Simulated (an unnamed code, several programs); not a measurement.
Anatase SrCl₂, relaxed with r2SCAN in the unnamed code (plane waves, PAW): the symmetry is I4_1/amd (No. 141, tetragonal); conventional cell a = 5.673 Å, c = 13.912 Å, 37.32 Å³ an atom. Sr has 6 Cl at 2.89–2.92 Å; Cl has 3 Sr at 2.89–2.92 Å. The cell was then scaled with its shape and fractional coordinates held, which makes it stiffer than a relaxed compression. All values are calculated for a non-magnetic cell, which may be hypothetical.

```csv
V (Å³/atom),E (meV/atom)
35.078,13.01
37.317,0.00
38.437,2.58
39.556,10.01
```

Q: Pass a cubic E = c₀ + c₁u + c₂u² + c₃u³, with u = V − 37.597 Å³, through these points.

A: c₀ = 0.14, c₁ = +1.127, c₂ = 2.206, c₃ = -0.1070 (meV and Å³).

Q: Where is the minimum, and what bulk modulus follows?

A: dE/du = 0 at u = -0.251, so V₀ = 37.35 Å³. B = V₀ d²E/dV² = 37.35 × (2c₂ + 6c₃u) = 37.35 × 4.573 = 171 meV/Å³, and 1 meV/Å³ is 0.16022 GPa: 27 GPa. A third-order Birch-Murnaghan fit to all five points gives 37.34 Å³ and 27 GPa.

Q: Predict the energy and the pressure at the withheld volume, 36.198 Å³.

A: With u = -1.399: E ≈ 3.17 meV and P = −dE/dV ≈ +0.91 GPa. The run gives 3.13 meV and, from its stress, +0.90 GPa.

Timing: 5 of the runs behind this (r2SCAN single point; inputs of 6 atoms) took 15 to 17 s of wall time each (median 16 s), on 2 threads of Arm Neoverse V1. Launch command: `dft run input.yaml --threads 2 --pin off --max-ram 3686MiB --backend cpu --events-out ev --progress --plain --runs-dir out`. The hosts were shared, and the unnamed code was a development build.
